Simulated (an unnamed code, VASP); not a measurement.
# Li32F31 (V_F (F centre)) in two plane-wave programs

Aim: how closely do two programs agree when they are given the same cell, functional and k mesh? The cell is taken from a series of runs on this material, whose earlier steps may have relaxed, scaled, displaced or heated it; both programs get it as it stands.

Program: the unnamed code. Level of theory: plane waves, with VASP 6.6.1 beside it; PBE0. Results are calculated unless marked as measured.

### Step 1. Set-up

The cell holds 63 atoms: 32 Li and 31 F. Cell: a = 8.135 Å, b = 8.135 Å, c = 8.135 Å, α = 90.0°, β = 90.0°, γ = 90.0°. It derives from LiF (LiF (Fm-3m)). Nearest the centre at fractional (0.250, 0.500, 0.500): Li16 at 2.20 Å, Li13 at 2.20 Å, Li15 at 2.21 Å, Li11 at 2.21 Å, Li29 at 2.21 Å, Li8 at 2.21 Å, F46 at 2.90 Å, F47 at 2.90 Å.

### Step 2. The unnamed code: single point, PBE0

The unnamed code runs on its default PAW (the set named soft_2) files.

A single point takes one fixed geometry, so differences don't come from the geometry; what else differs is listed under the comparison.

input.yaml reads:

```yaml
crystal:
  lattice:
    - [8.13496564, 0.0, 0.0]
    - [0.0, 8.13496564, 0.0]
    - [0.0, 0.0, 8.13496564]
  atoms:
    - { symbol: Li, position: [-0.00122749588, -0.00075721402, -0.00015243494] }
    - { symbol: Li, position: [0.00018787811, 0.24890942905, 0.24951367982] }
    - { symbol: Li, position: [0.2505212904, -0.00075898216, 0.24492764553] }
    - { symbol: Li, position: [0.25052159974, 0.24432001384, -0.0001514994] }
    - { symbol: F, position: [-0.00037642454, -0.00075666648, 0.24895010423] }
    - { symbol: F, position: [-0.000376161, 0.24834460923, -0.00015147818] }
    - { symbol: F, position: [0.25052172036, -0.00075805593, -0.00015226537] }
    - { symbol: F, position: [0.25052233525, 0.24654101519, 0.24714754221] }
    - { symbol: Li, position: [-0.00439584831, -0.00075800425, 0.49984855161] }
    - { symbol: Li, position: [0.00018735796, 0.24890929878, 0.75018195726] }
    - { symbol: Li, position: [0.25052218509, -0.00075746429, 0.75476709737] }
    - { symbol: Li, position: [0.25052333415, 0.22775251308, 0.49984639533] }
    - { symbol: F, position: [-0.00037636171, -0.00075646907, 0.75074664274] }
    - { symbol: F, position: [-0.00217839196, 0.24654155254, 0.49984853618] }
    - { symbol: F, position: [0.25052282793, -0.00075891036, 0.49984836198] }
    - { symbol: F, position: [0.25052215449, 0.24654219643, 0.75254891449] }
    - { symbol: Li, position: [-0.00439628384, 0.49924347473, -0.0001522583] }
    - { symbol: Li, position: [0.00018904295, 0.74957646317, 0.24951516878] }
    - { symbol: Li, position: [0.25052358271, 0.49924165815, 0.22835977817] }
    - { symbol: Li, position: [0.2505215387, 0.75416007258, -0.00015299314] }
    - { symbol: F, position: [-0.0021789105, 0.49924282626, 0.2471468879] }
    - { symbol: F, position: [-0.00037661936, 0.75014155146, -0.00015189876] }
    - { symbol: F, position: [0.25052288694, 0.49924200086, -0.00015207245] }
    - { symbol: F, position: [0.25052199487, 0.75194388603, 0.24714619274] }
    - { symbol: Li, position: [-0.0209642091, 0.49923961433, 0.49984772753] }
    - { symbol: Li, position: [0.00018852402, 0.74957645387, 0.75018121316] }
    - { symbol: Li, position: [0.25052341375, 0.4992386041, 0.77133591998] }
    - { symbol: Li, position: [0.25052317912, 0.77072823815, 0.49984952708] }
    - { symbol: F, position: [-0.00217846178, 0.49924226558, 0.75254930946] }
    - { symbol: F, position: [-0.00217872991, 0.75194398775, 0.49984849897] }
    - { symbol: F, position: [0.25052226376, 0.75194396643, 0.75254907471] }
    - { symbol: Li, position: [0.50227102857, -0.00075751319, -0.00015177393] }
    - { symbol: Li, position: [0.50085579453, 0.24890878656, 0.24951393377] }
    - { symbol: Li, position: [0.75052253435, -0.00075761786, 0.24809928372] }
    - { symbol: Li, position: [0.75052143326, 0.24749363726, -0.00015164081] }
    - { symbol: F, position: [0.50142031799, -0.00075681811, 0.24895020495] }
    - { symbol: F, position: [0.50142017907, 0.24834477035, -0.00015161865] }
    - { symbol: F, position: [0.75052178306, -0.00075664332, -0.00015159107] }
    - { symbol: F, position: [0.75052189642, 0.24834469819, 0.24895038287] }
    - { symbol: Li, position: [0.50544355892, -0.00075846004, 0.49984792879] }
    - { symbol: Li, position: [0.50085582727, 0.24890917501, 0.75018202416] }
    - { symbol: Li, position: [0.75052142185, -0.00075688883, 0.75159675897] }
    - { symbol: Li, position: [0.75052250297, 0.24432027158, 0.49984723687] }
    - { symbol: F, position: [0.50142023897, -0.00075635774, 0.75074643542] }
    - { symbol: F, position: [0.5032232129, 0.24654180164, 0.49984806424] }
    - { symbol: F, position: [0.75052287777, -0.00075819361, 0.49984836683] }
    - { symbol: F, position: [0.75052170626, 0.24834476059, 0.75074645956] }
    - { symbol: Li, position: [0.50544368289, 0.49924357677, -0.00015188049] }
    - { symbol: Li, position: [0.50085510932, 0.74957720212, 0.24951481753] }
    - { symbol: Li, position: [0.75052280429, 0.49924417555, 0.24492731939] }
    - { symbol: Li, position: [0.75052209088, 0.75099289494, -0.00015222484] }
    - { symbol: F, position: [0.50322370579, 0.49924263741, 0.24714723319] }
    - { symbol: F, position: [0.50142050817, 0.75014150572, -0.00015177601] }
    - { symbol: F, position: [0.7505228819, 0.49924343904, -0.00015208336] }
    - { symbol: F, position: [0.75052182045, 0.7501414721, 0.24895006066] }
    - { symbol: Li, position: [0.52201156456, 0.49924033037, 0.49984709684] }
    - { symbol: Li, position: [0.50085524649, 0.74957614481, 0.75018149733] }
    - { symbol: Li, position: [0.7505225156, 0.49924324707, 0.75476704131] }
    - { symbol: Li, position: [0.75052302103, 0.7541597984, 0.49984828772] }
    - { symbol: F, position: [0.50322319237, 0.49924273168, 0.75254906522] }
    - { symbol: F, position: [0.50322360858, 0.75194356643, 0.49984864924] }
    - { symbol: F, position: [0.75052339532, 0.4992421433, 0.49984844807] }
    - { symbol: F, position: [0.75052184511, 0.75014145789, 0.75074675034] }
  host:
    repeats: [2, 2, 2]
    atoms:
      - { symbol: Li, position: [0.0, 0.0, 0.0] }
      - { symbol: Li, position: [0.0, 0.5, 0.5] }
      # ... 6 more atoms of the perfect host
basis:
  ecutwfc: 420
  xc_grid: 2
hamiltonian:
  xc: pbe0
kpoints:
  mp_grid: { grid: [1, 1, 1] }
magnetization:
  spin_polarized: true
  initial_magnetization: 1
  spin_locking: { lock_magnetization: hard }
scf:
  occupations: { method: fermi_dirac, width: 0.01 }
  max_iter: 80
  n_extra_bands: 16
  lower_state_search: "off"
output:
  forces: true
  eigenvalues: true
checkpoint:
  read: "../exc.ground.q0_M1.run"
  write: "../exc0_q0_M1.pbe0.e0.run"
  compress: false
  write_wavefunctions: true
  write_every: 100000
```

Command:

```
$ dft run input.yaml --threads 4 --pin off --max-ram 7536MiB --backend cpu --events-out ev --progress --plain --runs-dir out
```

The log of the run:

```text
Warning: the atoms were moved onto the symmetric positions of the space group found under crystal.symmetry.tolerance 1.0e-5 (fractional; no operation is sought that the atoms, as they stand in a round, miss by more than twice it, and no atom is moved by as much as it), and the run uses the moved positions. Before a round's move an operation carried an atom to 6.37e-5 Å from where it should land, the largest such dist [...]
[...]
Free energy (F): -31707.301094 eV
Frozen-core exchange: fock
Harris-Foulkes:  -31707.301094 eV  (|F-HF|=3.86e-10)
Internal energy: -31707.301094 eV  (E = F + TS)
E sigma→0 (E₀):  -31707.301094 eV
Fermi energy:    7.648514 (↑ 8.442800, ↓ 3.777363) eV
--- Per-component energies (eV) ---
  E_band       = -4751.494906
  E_kinetic    = 7219.390912
  E_local      = -21053.278998  (includes V_loc(G=0)·N_el)
  E_nonlocal   = 1176.527786
  E_hartree    = 7496.564492
  E_xc         = -2204.897335
  E_vxc        = -2828.147969  (∫ρ·V_xc dr)
  E_exx        = -1331.143711  (= α·E_x^exact, valence–valence)
  E_paw        = -6228.720591  (= ΣΔE_a)
  E_vpaw       = -1596.900311  (= ΣTr[D̂ρ^β])
  E_aug_tail   = 0.068265  (compensation charges beyond the density's cutoff)
  E_ewald      = -16780.924613
  E_core_change = -0.887261  (= ΣΔE_core)
  E_smearing   = -0.000000  (= −TS)
  E_closure    = -0.000042  (closes the sum)
  Σ components = -31707.301094   (vs F -31707.301094, Δ=-3.64e-12)
--- Forces (eV/Å), atoms counted from 1 ---
  atom   1  Li    -0.00094703    -0.00000000    -0.00000000
  atom   2  Li     0.05113181     0.05113181     0.05113181
  atom   3  Li    -0.00000000    -0.00000000    -0.00513993
  atom   4  Li    -0.00000000    -0.00513993    -0.00000000
  atom   5  F      0.01354116    -0.00000000     0.01354116
  atom   6  F      0.01354116     0.01354116     0.00000000
  atom   7  F      0.00000000    -0.00000000    -0.00000000
  atom   8  F     -0.00000000    -0.10268051    -0.10268051
  atom   9  Li    -0.00513993    -0.00000000     0.00000000
  atom  10  Li     0.05113181     0.05113181    -0.05113181
  atom  11  Li    -0.00000000    -0.00000000     0.00513993
  atom  12  Li    -0.00000000     0.58821290    -0.00000000
  atom  13  F      0.01354116    -0.00000000    -0.01354116
  atom  14  F     -0.10268051    -0.10268051    -0.00000000
  atom  15  F     -0.00000000    -0.00000000     0.00000000
  atom  16  F     -0.00000000    -0.10268051     0.10268051
  atom  17  Li    -0.00513993    -0.00000000    -0.00000000
  atom  18  Li     0.05113181    -0.05113181     0.05113181
  atom  19  Li    -0.00000000    -0.00000000     0.58821290
  atom  20  Li    -0.00000000     0.00513993    -0.00000000
  atom  21  F     -0.10268051    -0.00000000    -0.10268051
  atom  22  F      0.01354116    -0.01354116     0.00000000
  atom  23  F     -0.00000000    -0.00000000     0.00000000
  atom  24  F     -0.00000000     0.10268051    -0.10268051
[...]
atom  56  Li    -0.58821290     0.00000000     0.00000000
  atom  57  Li    -0.05113181    -0.05113181    -0.05113181
  atom  58  Li    -0.00000000    -0.00000000     0.00513993
  atom  59  Li    -0.00000000     0.00513993     0.00000000
  atom  60  F      0.10268051    -0.00000000     0.10268051
  atom  61  F      0.10268051     0.10268051     0.00000000
  atom  62  F     -0.00000000    -0.00000000    -0.00000000
  atom  63  F      0.00000000    -0.01354116    -0.01354116
  max |Σ_I F_I| component: 5.00e-16 eV/Å
--- Band table (eV) ---
  k-point 0 ↑: bands = ["-44.5835", "-44.5651", "-44.5651", "-44.5525", "-44.5525", "-44.5525", "-44.5508", "-44.5508", "-44.5508", "-44.5497", "-44.5436", "-44.5436", "-44.5402", "-44.5402", "-44.5402", "-44.5340", "-44.5257", "-44.5257", "-44.4595", "-44.4595", "-44.4595", "-44.4592", "-44.4579", "-44.4579", "-44.4579", "-44.4559", "-44.3398", "-44.3325", "-44.3325", "-44.3325", "-44.3307", "-44.3307", "-23.0925",  [...]
  k-point 0 ↓: bands = ["-44.5821", "-44.5636", "-44.5636", "-44.5510", "-44.5510", "-44.5510", "-44.5493", "-44.5493", "-44.5493", "-44.5489", "-44.5420", "-44.5420", "-44.5398", "-44.5398", "-44.5398", "-44.5324", "-44.5252", "-44.5252", "-44.4584", "-44.4584", "-44.4584", "-44.4581", "-44.4566", "-44.4566", "-44.4566", "-44.4545", "-44.3038", "-44.2977", "-44.2977", "-44.2977", "-44.2956", "-44.2956", "-23.0882",  [...]
```

It took 79 s on 4 threads of Arm Neoverse V2, shared host; peak memory 1.6 GiB.

### Step 3. VASP: single point, PBE0

The same cell, functional, mesh and smearing now go to VASP, with its own data sets.

Lines of VASP's logs that name or quote its potential files are left out.

The run reads the wave functions of an earlier VASP run, which isn't shown here.

INCAR reads:

```
SYSTEM = Li32F31
PREC = Accurate
ENCUT = 650
EDIFF = 1E-06
NELM = 100
ISMEAR = -1
SIGMA = 0.01
LREAL = Auto
ALGO = Normal
LHFCALC = .TRUE.
AEXX = 0.25
GGA = PE
LASPH = .TRUE.
NBANDS = 200
ISPIN = 2
MAGMOM = 0 0 0 0 0 0 0 0.01 0 0 0.01 0 0.01 0 0.01 0.01 0 0 0 0 0 0 0 0 0 0 0 0 0.01 0 0 0 0 0 0 0.01 0 0.01 -0 0.01 0.01 0 -0 0.01 0.01 0.01 0.01 0 0 0 0 0 0.01 0 0 0.01 0 0 0 0.01 0.01 -0 0
PRECFOCK = Fast
LORBIT = 11
LWAVE = .FALSE.
LCHARG = .FALSE.
ISIF = 2
NUPDOWN = 1
```

POSCAR reads:

```
Li32F31
1.0
    8.1349656366      0.0000000000      0.0000000000
    0.0000000000      8.1349656366      0.0000000000
    0.0000000000      0.0000000000      8.1349656366
Li F
32 31
Direct
    0.9987725041      0.9992427860      0.9998475651
    0.0001878781      0.2489094291      0.2495136798
    0.2505212904      0.9992410178      0.2449276455
    0.2505215997      0.2443200138      0.9998485006
    0.9956041517      0.9992419957      0.4998485516
    0.0001873580      0.2489092988      0.7501819573
    0.2505221851      0.9992425357      0.7547670974
    0.2505233341      0.2277525131      0.4998463953
    0.9956037162      0.4992434747      0.9998477417
    0.0001890430      0.7495764632      0.2495151688
    0.2505235827      0.4992416582      0.2283597782
    0.2505215387      0.7541600726      0.9998470069
    0.9790357909      0.4992396143      0.4998477275
    0.0001885240      0.7495764539      0.7501812132
    0.2505234138      0.4992386041      0.7713359200
    0.2505231791      0.7707282382      0.4998495271
    0.5022710286      0.9992424868      0.9998482261
    0.5008557945      0.2489087866      0.2495139338
    0.7505225343      0.9992423821      0.2480992837
    0.7505214333      0.2474936373      0.9998483592
    0.5054435589      0.9992415400      0.4998479288
    0.5008558273      0.2489091750      0.7501820242
    0.7505214219      0.9992431112      0.7515967590
    0.7505225030      0.2443202716      0.4998472369
    0.5054436829      0.4992435768      0.9998481195
    0.5008551093      0.7495772021      0.2495148175
    0.7505228043      0.4992441755      0.2449273194
    0.7505220909      0.7509928949      0.9998477752
    0.5220115646      0.4992403304      0.4998470968
    0.5008552465      0.7495761448      0.7501814973
    0.7505225156      0.4992432471      0.7547670413
    0.7505230210      0.7541597984      0.4998482877
    0.9996235755      0.9992433335      0.2489501042
    0.9996238390      0.2483446092      0.9998485218
    0.2505217204      0.9992419441      0.9998477346
    0.2505223353      0.2465410152      0.2471475422
    0.9996236383      0.9992435309      0.7507466427
    0.9978216080      0.2465415525      0.4998485362
    0.2505228279      0.9992410896      0.4998483620
    0.2505221545      0.2465421964      0.7525489145
    0.9978210895      0.4992428263      0.2471468879
    0.9996233806      0.7501415515      0.9998481012
    0.2505228869      0.4992420009      0.9998479275
    0.2505219949      0.7519438860      0.2471461927
    0.9978215382      0.4992422656      0.7525493095
    0.9978212701      0.7519439878      0.4998484990
    0.2505222638      0.7519439664      0.7525490747
    0.5014203180      0.9992431819      0.2489502050
    0.5014201791      0.2483447703      0.9998483813
    0.7505217831      0.9992433567      0.9998484089
    0.7505218964      0.2483446982      0.2489503829
    0.5014202390      0.9992436423      0.7507464354
    0.5032232129      0.2465418016      0.4998480642
    0.7505228778      0.9992418064      0.4998483668
    0.7505217063      0.2483447606      0.7507464596
    0.5032237058      0.4992426374      0.2471472332
    0.5014205082      0.7501415057      0.9998482240
    0.7505228819      0.4992434390      0.9998479166
    0.7505218205      0.7501414721      0.2489500607
    0.5032231924      0.4992427317      0.7525490652
    0.5032236086      0.7519435664      0.4998486492
    0.7505233953      0.4992421433      0.4998484481
    0.7505218451      0.7501414579      0.7507467503
```

KPOINTS reads:

```
Automatic mesh
0
Gamma
1 1 1
0 0 0
```

The projector-augmented-wave data sets are Li_sv and F (PBE family, release 64).

Command:

```
$ export OMP_NUM_THREADS=3
$ mpirun -np 1 vasp_gam
```

The log of the run:

```text
[banner, memory and clock lines left out]
running    1 mpi-ranks, on    1 nodes
[...]
Offloading initialized ...    1 GPUs detected
[...]
LDA part: xc-table for (Slater+PW92), standard interpolation
 found WAVECAR, reading the header
 POSCAR, INCAR and KPOINTS ok, starting setup
[...]
reading WAVECAR
 the WAVECAR file was read successfully
 initial charge from wavefunction
 entering main loop
       N       E                     dE             d eps       ncg     rms          rms(c)
DAV:   1    -0.371387698284E+03   -0.37139E+03   -0.47798E+00   864   0.811E+00    0.156E+00
DAV:   2    -0.371453988851E+03   -0.66291E-01   -0.56609E-01  1120   0.179E+00    0.101E+00
DAV:   3    -0.371436981164E+03    0.17008E-01   -0.48600E-02  1016   0.611E-01    0.639E-01
DAV:   4    -0.371434459519E+03    0.25216E-02   -0.54561E-03  1064   0.168E-01    0.432E-01
[...]
DAV:   9    -0.371431986508E+03    0.19926E-04   -0.12194E-05   968   0.105E-02    0.281E-02
DAV:  10    -0.371431981553E+03    0.49546E-05   -0.42403E-06   688   0.659E-03    0.170E-02
DAV:  11    -0.371431981009E+03    0.54399E-06   -0.19958E-06   632   0.499E-03
   1 F= -.37143198E+03 E0= -.37143198E+03  d E =-.495665E-11  mag=     1.0000
```

Hardware: 1 × NVIDIA H100 80GB HBM3 (shared with other runs) with 1 MPI rank × 3 threads of AMD EPYC 7R13 (Zen 3), shared host.

From OUTCAR (step 3):

```text
  FREE ENERGIE OF THE ION-ELECTRON SYSTEM (eV)
  ---------------------------------------------------
  free  energy   TOTEN  =      -371.4319810093 eV

  energy  without entropy=     -371.4319810093  energy(sigma->0) =     -371.43198101

 magnetization (x)
# of ion       s       p       d       tot
------------------------------------------
    1        0.000   0.000   0.000   0.000
    2        0.000   0.000   0.000   0.000
    3        0.000   0.000   0.000   0.000
    4        0.000   0.000   0.000   0.000
    5        0.000   0.000   0.000   0.000
    6        0.000   0.000   0.000   0.000
    7        0.000   0.000   0.000   0.000
    8        0.004   0.008   0.000   0.012
    9        0.000   0.000   0.000   0.000
   10        0.000   0.000   0.000   0.000
   11        0.004   0.008   0.000   0.012
   12        0.000   0.000   0.000   0.000
   13        0.004   0.008   0.000   0.012
[...]
--------------------------------------------------
tot          0.055   0.114   0.000   0.169
```

The run ends at a pressure of -3.00 GPa, with forces up to 0.60 eV/Å.

### Step 4. Comparison

Known differences besides the potentials themselves: exact exchange at q = 0 is treated differently, which shows on coarse meshes; VASP keeps PBE cores, the unnamed code makes them for the functional; the cutoff is 420 eV in the unnamed code and 650 eV in VASP (PREC = Accurate, projectors in real space); VASP takes a coarser grid for exact exchange (PRECFOCK = Fast). Total energies have different zeros and are not compared.

The two programs side by side:

```
                             quantity  unnamed  VASP  difference
total moment, fixed by the input (μB)    1.00  1.00        0.00
```

Forces on 7 of the 63 atoms, those with the largest forces and the largest differences (eV/Å; atoms numbered as in POSCAR):

```
atom       unnamed x, y, z          VASP x, y, z
 Li8   0.000, 0.588, 0.000   0.000, 0.600, 0.000
Li11   0.000, 0.000, 0.588   0.000, 0.000, 0.600
Li13   0.588, 0.000, 0.000   0.600, 0.000, 0.000
Li15  0.000, 0.000, -0.588  0.000, 0.000, -0.600
Li16  0.000, -0.588, 0.000  0.000, -0.600, 0.000
Li29  -0.588, 0.000, 0.000  -0.600, 0.000, 0.000
 F40  0.000, -0.103, 0.103  0.000, -0.097, 0.097
```

The forces differ by 3.8 meV/Å r.m.s., which is 3.3 % of the r.m.s. force of 0.114 eV/Å (both taken over all components).

### Step 5. Results

```yaml
r_m_s_force_difference_single_point_pbe0: 3.8 meV/Å
```

**Reading.** The r.m.s. force difference is 3.8 meV/Å (single point, PBE0), within the 12 meV/Å picked in this series as the mark of a large difference. Such differences can come from data sets, numerical settings and the points named under the comparisons, not from the functional's error against experiment.

[Lines on the potential files, build, host, timing and source positions are cut from VASP's logs without a mark.]

[Logs are printed without paths, hosts, clocks, repeated set-up lines and the standing remarks that a program may print on its own settings, such as how far it seeks lower states.]

[Hosts, paths, dates, database ids (printed as entryN), source tags and the programs' standing remarks are cut or masked in the printed files.]

[VASP runs that did not converge can be left out without a line of their own.]
